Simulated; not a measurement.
**Mo chain started as a zigzag, moments started antiparallel: period, moment and channels by functional**

Aim: how far do the period, the moment and the conductance of the Mo chain started as a zigzag, moments started antiparallel depend on the functional, the datasets and spin-orbit coupling, and at what cost?

Method: DFT PBE, plane waves, PAW; relaxation of a chain's period, in the first sound run; inputs show where later runs differ.

## (1) The starting structure

The cell holds 2 atoms: 2 Mo. Cell: a = 9.000 Å, b = 7.500 Å, c = 5.167 Å, α = 90.0°, β = 90.0°, γ = 90.0°. Vacuum lies along a and b. The structure's axis is c.

## (2) Relaxing the period, level PBE, cutoff 420 eV

Band widths follow the bond lengths, so the chain is relaxed first. The atoms and the third cell vector are free; the box across stays fixed as vacuum. Moments are seeded so that a magnetic state can form if it lies lower. A Fermi-Dirac smearing is set since the result may be a metal. The pressure printed is a third of the stress's trace over the whole box, vacuum included; only the stress along the axis is relaxed.

input.yaml reads:

```yaml
crystal:
  lattice:
    - [9.0, 0.0, 0.0]
    - [0.0, 7.5, 0.0]
    - [0.0, 0.0, 5.1670093134]
  atoms:
    - { symbol: Mo, position: [0.423684789, 0.5, 0.0], spin: 3.0 }
    - { symbol: Mo, position: [0.576315211, 0.5, 0.5], spin: -3.0 }
magnetization:
  spin_polarized: true
kpoints:
  mp_grid: { grid: [1, 1, 16] }
scf:
  occupations: { method: fermi_dirac, width: 0.05 }
hamiltonian:
  xc: pbe
relax:
  cell: { fix: [a, b, alpha, beta, gamma] }
  max_steps: 60
```

Run with:

```
$ dft run input.yaml --threads 4 --pin off --max-ram 8192MiB --backend cpu --events-out ev --progress --plain --runs-dir out
```

Numbers of over 12 decimals in the logs are rounded to 6 here.

What it wrote:

```text
Engine: dft, aarch64-unknown-linux-gnu
Pseudopotentials: kind: paw
Pseudopotential: Mo, paw, valence charge 14, recommended cutoff 420 eV (normal), Mo.paw
Functional definition: PBE
  parameter kappa = 0.804
  parameter beta = 0.066725
  exchange = pbe_x(kappa = kappa, mu = beta*pi^2/3)
  correlation = pbe_c(beta = beta)
Crystal: 2 atoms, lattice volume = 348.773 Å³
Basis set: ecut = 420 eV, 6819 PW (Γ), exchange–correlation on 128×108×72 points (8 copies of the dense FFT grid, shifted against one another)
Bands: 21, of which v1, the nominal top of the filled ones, is band 14 counted from 1 (13 counted from 0)
Symmetry: 4 space group operations
Space group: Pmm2 (ITA 25), of the structure as read, at distance tolerance 7.0e-5 Å
Magnetic group: BNS 51.293 (UNI 391), of the structure as read, at distance tolerance 7.0e-5 Å
k-points: 9 of 16
Non-local potential: Mo, projectors of the file, l = 0: 3, l = 1: 2, l = 2: 2, l = 3: 1
PAW form: soft (Blöchl's): semilocal exchange-correlation on the pseudo side does not see the compensation charge
PAW one-centre angular grid: Mo, 590 points (default); XC on 64 Gauss nodes
Initial density: superposition of atomic densities (neutral atoms: chi_scale 0, normalization atom)
Starting moments: Σ|m| = 6 μB on 2 of 2 sites
Starting magnetic order: antiferromagnet; an inversion exchanges its spin sublattices: spin-degenerate at every k-point
Initial wavefunctions: pseudopotential atomic-orbital guess
Functional: x = pbe(κ = 0.804, μ = 0.219515), c = pbe(β = 0.066725)
SCF iter   1: F=—  HF=-9901.985951 eV  |F-HF|=—  |Δ(HF+E_count)|=         —  Δρ=1.11e-2 (↑1.11e-2 ↓1.11e-2)  dr2=1.95e0  dr2_m=1.78e-1  M=-0.000 μB ∫|m|=6.919 μB  β_m=0.30  ethr=3.10e-3  ⟨swp⟩=6.4  Hψ=1838  notcnv=0
Mixer restart at iter 1: flushing history
preconditioner: auto → Resta (q_TF=auto, 1.792 Å⁻¹)  ε∞=8.8  [insulator: Δε(μ)=0.484 eV  Ē_g=2.472 eV  σ=0.050 eV  W_gap=0.98  n_scr=34 (ndim 8)  ℏωp=6.9 eV  f_vac=0.622  D(μ)=0.10/eV (n_scr^D=0)  ε∞_Penn≈8.8  vacuum switching on, ρ_ref=4.4e-4 e/Å³]
spin=Collinear: Resta preconditioning applied to the charge; magnetization (m = ρ↑ − ρ↓) channel mixes plain (no charge-response kernel on spin).
SCF iter   2: F=—  HF=-9901.869816 eV  |F-HF|=—  |Δ(HF+E_count)|=   1.16e-1  Δρ=8.70e-3 (↑8.70e-3 ↓8.70e-3)  dr2=9.61e-1  dr2_m=1.47e-1  M=-0.000 μB ∫|m|=7.239 μB  β_m=0.65  ethr=3.10e-3  ⟨swp⟩=2.0  Hψ=632  notcnv=0
SCF iter   3: F=—  HF=-9902.140177 eV  |F-HF|=—  |Δ(HF+E_count)|=   2.70e-1  Δρ=3.99e-3 (↑3.99e-3 ↓3.99e-3)  dr2=3.58e-2  dr2_m=4.75e-2  M=-0.000 μB ∫|m|=8.202 μB  β_m=0.82  ethr=3.10e-3  ⟨swp⟩=2.2  Hψ=616  notcnv=0
SCF iter   4: F=—  HF=-9902.375089 eV  |F-HF|=—  |Δ(HF+E_count)|=         —  Δρ=3.32e-3 (↑3.32e-3 ↓3.32e-3)  dr2=2.20e-2  dr2_m=3.25e-2  M=0.000 μB ∫|m|=8.699 μB  β_m=0.82  ethr=1.28e-4  ⟨swp⟩=2.7  Hψ=784  notcnv=0  defer=10
Mixer restart at iter 4: flushing history
SCF iter   5: F=—  HF=-9902.367910 eV  |F-HF|=—  |Δ(HF+E_count)|=   7.18e-3  Δρ=6.99e-4 (↑6.99e-4 ↓6.99e-4)  dr2=3.73e-3  dr2_m=1.21e-3  M=-0.000 μB ∫|m|=8.736 μB  β_m=0.90  ethr=7.86e-5  ⟨swp⟩=2.0  Hψ=674  notcnv=0  defer=10
SCF iter   6: F=—  HF=-9902.370515 eV  |F-HF|=—  |Δ(HF+E_count)|=   2.60e-3  Δρ=2.82e-4 (↑2.82e-4 ↓2.80e-4)  dr2=1.64e-3  dr2_m=1.51e-4  M=0.000 μB ∫|m|=8.766 μB  β_m=0.95  ethr=1.33e-5  ⟨swp⟩=2.0  Hψ=656  notcnv=0  defer=10
SCF iter   7: F=—  HF=-9902.372094 eV  |F-HF|=—  |Δ(HF+E_count)|=   1.58e-3  Δρ=1.20e-4 (↑1.20e-4 ↓1.18e-4)  dr2=3.24e-4  dr2_m=1.94e-5  M=-0.000 μB ∫|m|=8.769 μB  β_m=0.97  ethr=5.87e-6  ⟨swp⟩=2.0  Hψ=602  notcnv=0  defer=10
SCF iter   8: F=—  HF=-9902.373101 eV  |F-HF|=—  |Δ(HF+E_count)|=   1.01e-3  Δρ=2.73e-5 (↑2.63e-5 ↓2.73e-5)  dr2=1.88e-5  dr2_m=8.04e-7  M=0.000 μB ∫|m|=8.770 μB  β_m=0.99  ethr=1.16e-6  ⟨swp⟩=2.0  Hψ=602  notcnv=0  defer=10
SCF iter   9: F=—  HF=-9902.373106 eV  |F-HF|=—  |Δ(HF+E_count)|=   5.31e-6  Δρ=1.31e-5 (↑1.31e-5 ↓1.00e-5)  dr2=2.15e-6  dr2_m=8.28e-8  M=-0.000 μB ∫|m|=8.768 μB  β_m=0.92  ethr=6.73e-8  ⟨swp⟩=3.0  Hψ=783  notcnv=0  defer=10
SCF iter  10: F=—  HF=-9902.373112 eV  |F-HF|=—  |Δ(HF+E_count)|=   5.12e-6  Δρ=4.28e-6 (↑3.43e-6 ↓4.28e-6)  dr2=2.47e-7  dr2_m=1.39e-8  M=0.000 μB ∫|m|=8.768 μB  β_m=0.89  ethr=7.67e-9  ⟨swp⟩=2.6  Hψ=623  notcnv=0  defer=10
SCF iter  11: F=—  HF=-9902.373113 eV  |F-HF|=—  |Δ(HF+E_count)|=   1.76e-6  Δρ=1.43e-6 (↑1.33e-6 ↓1.43e-6)  dr2=4.02e-8  dr2_m=1.46e-9  M=-0.000 μB ∫|m|=8.768 μB  β_m=0.89  ethr=8.83e-10  ⟨swp⟩=3.0  Hψ=708  notcnv=0  defer=10
SCF iter  12: F=-9902.373114 eV  HF=-9902.373114 eV  |F-HF|=5.74e-8  |Δ(HF+E_count)|=   7.83e-7  Δρ=3.50e-7 (↑3.50e-7 ↓3.10e-7)  dr2=3.79e-9  dr2_m=1.01e-10  M=0.000 μB ∫|m|=8.768 μB  ethr=1.43e-10  ⟨swp⟩=2.0  Hψ=1150  notcnv=0
SCF 1 converged in 12 iterations: F = -9902.373114 eV  dr2 = 3.79e-9
  greatest PAW one-centre occupation: 0.999 electrons in one spin orbital (limit 2), on the Mo atom at site 1 (counted from 0), in its partial waves of l = 0
relax step   1: F+E_penalty+E_count = -9902.37311400 eV  Δ(F+E_penalty+E_count) = +0.000e0 eV  max|allowed force component| = 1.147e0 eV/Å  Δτ_max = 0.0000 Å  P = -1.449 GPa  Ω = 348.773 Å³  fix = [a, b, alpha, beta, gamma]  reactions: a -0.792, b -0.215 GPa  (12 SCF iters, dr2 threshold 1.00e-7 eV, accepted)
Crystal: 2 atoms, lattice volume = 332.058 Å³
Basis set: ecut = 420 eV, 6483 PW (Γ), exchange–correlation on 128×108×72 points (8 copies of the dense FFT grid, shifted against one another)
Initial density: handed on by an earlier stage of this run
Starting moments: Σ|m| = 6 μB on 2 of 2 sites; this step starts from the density that it was given
Initial wavefunctions: those handed on with the density
iter 1 solved again at ethr=1.63e-4 eV; its pass at ethr=3.10e-3 eV (dr2=4.55e-2 eV) is discarded
SCF iter   1: F=—  HF=-9902.802847 eV  |F-HF|=—  |Δ(HF+E_count)|=         —  Δρ=1.11e-2 (↑1.11e-2 ↓1.11e-2)  dr2=4.59e-2  dr2_m=3.66e-1  M=-0.000 μB ∫|m|=7.756 μB  β_m=0.30  ethr=1.63e-4  ⟨swp⟩=1.0  Hψ=2504  notcnv=0
preconditioner: auto → Resta (q_TF=auto, 1.807 Å⁻¹)  ε∞=5.3  [insulator: Δε(μ)=1.388 eV  Ē_g=3.390 eV  σ=0.050 eV  W_gap=1.00  n_scr=34 (ndim 8)  ℏωp=7.1 eV  f_vac=0.661  D(μ)=0.00/eV (n_scr^D=0)  ε∞_Penn≈5.3  vacuum switching on, ρ_ref=8.3e-4 e/Å³]
spin=Collinear: Resta preconditioning applied to the charge; magnetization (m = ρ↑ − ρ↓) channel mixes plain (no charge-response kernel on spin).
[...]
relax step   7: F+E_penalty+E_count = -9904.82350180 eV  Δ(F+E_penalty+E_count) = -3.410e-1 eV  max|allowed force component| = 1.893e0 eV/Å  Δτ_max = 0.1938 Å  P = -2.827 GPa  Ω = 247.766 Å³  energy of the carried Pulay correction = +3.005e-3 eV  fix = [a, b, alpha, beta, gamma]  reactions: a -2.071, b -0.291 GPa  (10 SCF iters, dr2 threshold 2.00e-7 eV, accepted)
relax step   8: F+E_penalty+E_count = -9905.61189223 eV  Δ(F+E_penalty+E_count) = -7.884e-1 eV  max|allowed force component| = 8.845e-1 eV/Å  Δτ_max = 0.0299 Å  P = -2.433 GPa  Ω = 230.767 Å³  energy of the carried Pulay correction = +3.614e-3 eV  fix = [a, b, alpha, beta, gamma]  reactions: a -1.085, b -0.319 GPa  (14 SCF iters, dr2 threshold 2.00e-7 eV, accepted)
relax step   9: F+E_penalty+E_count = -9905.98305931 eV  Δ(F+E_penalty+E_count) = -3.712e-1 eV  max|allowed force component| = 1.593e0 eV/Å  Δτ_max = 0.0169 Å  P = +0.212 GPa  Ω = 213.792 Å³  energy of the carried Pulay correction = +4.259e-3 eV  fix = [a, b, alpha, beta, gamma]  reactions: a +1.672, b -0.340 GPa  (12 SCF iters, dr2 threshold 2.00e-7 eV, accepted)
relax step  10: F+E_penalty+E_count = -9906.01124566 eV  Δ(F+E_penalty+E_count) = -2.819e-2 eV  max|allowed force component| = 1.213e0 eV/Å  Δτ_max = 0.0610 Å  P = -0.578 GPa  Ω = 205.801 Å³  energy of the carried Pulay correction = +4.576e-3 eV  fix = [a, b, alpha, beta, gamma]  reactions: a -1.629, b -0.360 GPa  (13 SCF iters, dr2 threshold 2.00e-7 eV, accepted)
relax step  11: F+E_penalty+E_count = -9906.04765458 eV  Δ(F+E_penalty+E_count) = -3.641e-2 eV  max|allowed force component| = 9.940e-2 eV/Å  Δτ_max = 0.0247 Å  P = -0.161 GPa  Ω = 208.361 Å³  energy of the carried Pulay correction = +4.473e-3 eV  fix = [a, b, alpha, beta, gamma]  reactions: a -0.243, b -0.355 GPa  (11 SCF iters, dr2 threshold 2.00e-7 eV, accepted)
relax step  12: F+E_penalty+E_count = -9906.04804088 eV  Δ(F+E_penalty+E_count) = -3.863e-4 eV  max|allowed force component| = 1.650e-3 eV/Å  Δτ_max = 0.0028 Å  P = -0.173 GPa  Ω = 208.997 Å³  energy of the carried Pulay correction = +4.448e-3 eV  fix = [a, b, alpha, beta, gamma]  reactions: a -0.123, b -0.353 GPa  (9 SCF iters, dr2 threshold 2.00e-7 eV, accepted)
Basis set: ecut = 420 eV, 4093 PW (Γ), exchange–correlation on 128×108×48 points (8 copies of the dense FFT grid, shifted against one another)
Initial wavefunctions: pseudopotential atomic-orbital guess (no wavefunctions were taken with the density)
iter 1 solved again at ethr=4.98e-7 eV; its pass at ethr=3.10e-3 eV (dr2=1.40e-4 eV) is discarded
SCF iter   1: F=—  HF=-9906.046601 eV  |F-HF|=—  |Δ(HF+E_count)|=         —  Δρ=7.80e-5 (↑7.80e-5 ↓7.80e-5)  dr2=6.03e-6  dr2_m=5.77e-11  M=0.000 μB ∫|m|=0.000 μB  β_m=0.65  ethr=4.98e-7  ⟨swp⟩=3.1  Hψ=2810  notcnv=0
preconditioner: auto → Resta (q_TF=auto, 1.952 Å⁻¹)  ε∞=5.6  [insulator: Δε(μ)=0.188 eV  Ē_g=4.162 eV  σ=0.050 eV  W_gap=0.73  n_scr=20 (ndim 8)  ℏωp=8.9 eV  f_vac=0.626  D(μ)=0.97/eV (n_scr^D=4)  ε∞_Penn≈5.6  vacuum switching on, ρ_ref=1.3e-3 e/Å³]
spin=Collinear: Resta preconditioning applied to the charge; magnetization (m = ρ↑ − ρ↓) channel mixes plain (no charge-response kernel on spin).
SCF iter   2: F=—  HF=-9906.046585 eV  |F-HF|=—  |Δ(HF+E_count)|=   1.60e-5  Δρ=2.84e-5 (↑2.84e-5 ↓2.84e-5)  dr2=7.93e-7  dr2_m=4.25e-11  M=0.000 μB ∫|m|=0.000 μB  β_m=0.63  ethr=2.15e-8  ⟨swp⟩=2.4  Hψ=651  notcnv=0
SCF iter   3: F=—  HF=-9906.046586 eV  |F-HF|=—  |Δ(HF+E_count)|=   1.36e-6  Δρ=3.48e-6 (↑3.48e-6 ↓3.48e-6)  dr2=1.43e-8  dr2_m=2.73e-11  M=0.000 μB ∫|m|=0.000 μB  β_m=0.67  ethr=2.83e-9  ⟨swp⟩=2.2  Hψ=536  notcnv=0
SCF iter   4: F=—  HF=-9906.046586 eV  |F-HF|=—  |Δ(HF+E_count)|=   5.64e-8  Δρ=6.75e-7 (↑6.74e-7 ↓6.75e-7)  dr2=1.98e-9  dr2_m=1.90e-11  M=0.000 μB ∫|m|=0.000 μB  β_m=0.84  ethr=5.11e-11  ⟨swp⟩=2.7  Hψ=649  notcnv=0
SCF iter   5: F=—  HF=-9906.046586 eV  |F-HF|=—  |Δ(HF+E_count)|=   1.67e-8  Δρ=2.44e-7 (↑2.43e-7 ↓2.44e-7)  dr2=7.81e-10  dr2_m=1.16e-11  M=0.000 μB ∫|m|=0.000 μB  β_m=0.92  ethr=7.07e-12  ⟨swp⟩=2.7  Hψ=643  notcnv=0
SCF iter   6: F=—  HF=-9906.046586 eV  |F-HF|=—  |Δ(HF+E_count)|=   1.62e-9  Δρ=7.44e-8 (↑7.44e-8 ↓7.24e-8)  dr2=4.66e-11  dr2_m=4.42e-12  M=0.000 μB ∫|m|=0.000 μB  β_m=0.96  ethr=2.79e-12  ⟨swp⟩=2.0  Hψ=494  notcnv=0
SCF iter   7: F=-9906.046586 eV  HF=-9906.046586 eV  |F-HF|=1.82e-12  |Δ(HF+E_count)|=  1.46e-11  Δρ=4.00e-8 (↑3.01e-8 ↓4.00e-8)  dr2=6.90e-12  dr2_m=1.38e-12  M=0.000 μB ∫|m|=0.000 μB  ethr=1.00e-12  ⟨swp⟩=4.7  Hψ=1646  notcnv=0
the starting moments were not kept: the SCF closed with an absolute magnetisation of 2.0e-5 μB, where they sum to 6 μB in size (2 sites). That is at most 0.1 of that sum.
SCF 13 converged in 7 iterations: F = -9906.046586 eV  dr2 = 6.90e-12
relax step  13: F+E_penalty+E_count = -9906.04658635 eV  Δ(F+E_penalty+E_count) = +1.455e-3 eV  max|allowed force component| = 2.067e-3 eV/Å  Δτ_max = 0.0000 Å  P = -0.176 GPa  Ω = 208.997 Å³  fix = [a, b, alpha, beta, gamma]  reactions: a -0.124, b -0.355 GPa  stress off target by 4.87e-2 GPa on what of the cell is left free  SCF on the basis re-selected at this cell (its energy is not comparable with the rows above)  (7 SCF iters)
basis re-selected at this cell: Δ(F+E_penalty+E_count) = +1.455e-3 eV, ΔP = -0.003 GPa vs the last step (what re-selecting the basis moved, of the pressure what is left beyond the Pulay correction that the steps carried, after the strain that the cell walked since its last selection, with what the two solves' SCF thresholds leave and, on support functions, any second-order correction that the steps lacked; it is no measure of the basis error at this ecutwfc). The dense FFT grid was sized anew with the basis: this SCF ran on 64×54×24 points, the steps before it on 64×54×36, so part of this shift can come from that change (see relax.cell in the input reference). [rest of the remark cut]
SCF converged after 7 iterations
Magnetization: 0.0000 μB (14.0000 up, 14.0000 down)
Absolute magnetization: 0.0000 μB (∫|ρ↑−ρ↓|, with the PAW one-centre terms)
Spin contamination: 0.0000 ħ² per cell (⟨S²⟩ above its minimum at these occupations)
Per-site moments (μB) at R_I (Å): [(-5.230230009691082e-6, 0.913914), (5.2295742368023105e-6, 0.913914)]
Free energy (F): -9906.046586 eV
Harris-Foulkes:  -9906.046586 eV  (|F-HF|=1.82e-12)
Internal energy: -9906.037480 eV  (E = F + TS)
E sigma→0 (E₀):  -9906.042033 eV
Entropy (-TS):   -0.009107 eV (-4.553 meV/atom)
Fermi energy:    0.419528 eV
--- Per-component energies (eV) ---
  E_band       = -678.208468
  E_kinetic    = 884.246772
  E_local      = -7154.182746  (includes V_loc(G=0)·N_el)
  E_nonlocal   = 295.958473
  E_hartree    = 3019.700794
  E_xc         = -361.586832
  E_vxc        = -450.500031  (∫ρ·V_xc dr)
  E_paw        = -6406.208501  (= ΣΔE_a)
  E_vpaw       = -293.132770  (= ΣTr[D̂ρ^β])
  E_aug_tail   = 0.000085  (compensation charges beyond the density's cutoff)
  E_ewald      = -183.965524
  E_smearing   = -0.009107  (= −TS)
  E_closure    = -0.000000  (closes the sum)
  Σ components = -9906.046586   (vs F -9906.046586, Δ=0.00e0)
--- Forces (eV/Å), atoms counted from 1 ---
  atom   1  Mo    -0.00206591    -0.00000000    -0.00000000
  atom   2  Mo     0.00206778     0.00000000     0.00000000
  max |Σ_I F_I| component: 1.87e-6 eV/Å
--- Stress (GPa, compression-positive) ---
       -0.124049      -0.000000      -0.000000
       -0.000000      -0.355434       0.000000
       -0.000000       0.000000      -0.048702
  P = ⅓ Tr σ = -0.1761 GPa (-1.761 kbar)
--- Relaxed structure (12 steps of the walk, 12 accepted, 1 SCFs on fresh bases) ---
  F+E_penalty+E_count = -9906.04658635 eV   max|allowed force component| = 2.067e-3 eV/Å   (the final SCF, on the basis selected at the relaxed cell)
  cell:  # Å, volume = 208.9971 Å³
    - [9.0, 0, 0]
    - [0, 7.5, 0]
    - [0, 0, 3.096254]
  atoms:
    - { symbol: Mo, position: [0.411949, 0.5, 0.0] }
    - { symbol: Mo, position: [0.588051, 0.5, 0.500000] }
```

Elapsed: 1.9 min, on 4 threads of Arm Neoverse V1, shared host; peak memory 0.61 GiB; 3.7 min of CPU time.

Relaxation path:

```
step  energy less that of the first step (eV)  largest force component (eV/Å)  pressure (GPa)  volume (Å³)
   1                                   0.0000                          1.1471           -1.45       348.77
   2                                  -0.7169                          0.7359           -1.44       332.06
   3                                  -1.1952                          0.0070           -1.00       314.93
   4                                  -1.4066                          0.7358           -0.36       297.84
   5                                  -1.7266                          0.7488           -0.52       280.74
   6                                  -2.1094                          1.2344           -0.57       263.31
   7                                  -2.4504                          1.8928           -2.83       247.77
   8                                  -3.2388                          0.8845           -2.43       230.77
   9                                  -3.6099                          1.5925            0.21       213.79
  10                                  -3.6381                          1.2131           -0.58       205.80
  11                                  -3.6745                          0.0994           -0.16       208.36
  12                                  -3.6749                          0.0016           -0.17       209.00
 13*                                  -3.6735                          0.0021           -0.18       209.00
```

Relaxation steps marked * repeat the geometry before them on a plane-wave basis chosen anew for their cell, so energy and pressure can jump there.

Forces are held to the 4 operations that the run works with; a distortion that breaks them can't arise in this run.

```
cell as run  before  after   change
      c (Å)   5.167  3.096  -40.1 %
```

The atoms that moved most (Å, along periodic axes as changes of fractional coordinates times the final cell, across vacuum about the mean position):

```
atom      dx     dy     dz  length
 Mo1  -0.106  0.000  0.000   0.106
 Mo2   0.106  0.000  0.000   0.106
```

Final coordinates:

```
Mo
1.0
     9.00000    0.00000    0.00000
     0.00000    7.50000    0.00000
     0.00000    0.00000    3.09625
Mo
2
Cartesian
  3.7075 3.7500 0.0000
  5.2925 3.7500 1.5481
```

Numbers from this step:

* energy at zero smearing: -9906.0420 eV
* cell length along the wire: 3.096 Å

The cell's length comes to 3.096 Å with no moment. That is -40 % against the start, more than a small adjustment.

(Part 1 of 4 ends here.)

[Logs are printed without paths, hosts, clocks, repeated set-up lines and the standing remarks that a program may print on its own settings, such as how far it seeks lower states.]

[Hosts, paths, dates, database ids (printed as entryN), source tags and the programs' standing remarks are cut or masked in the printed files.]
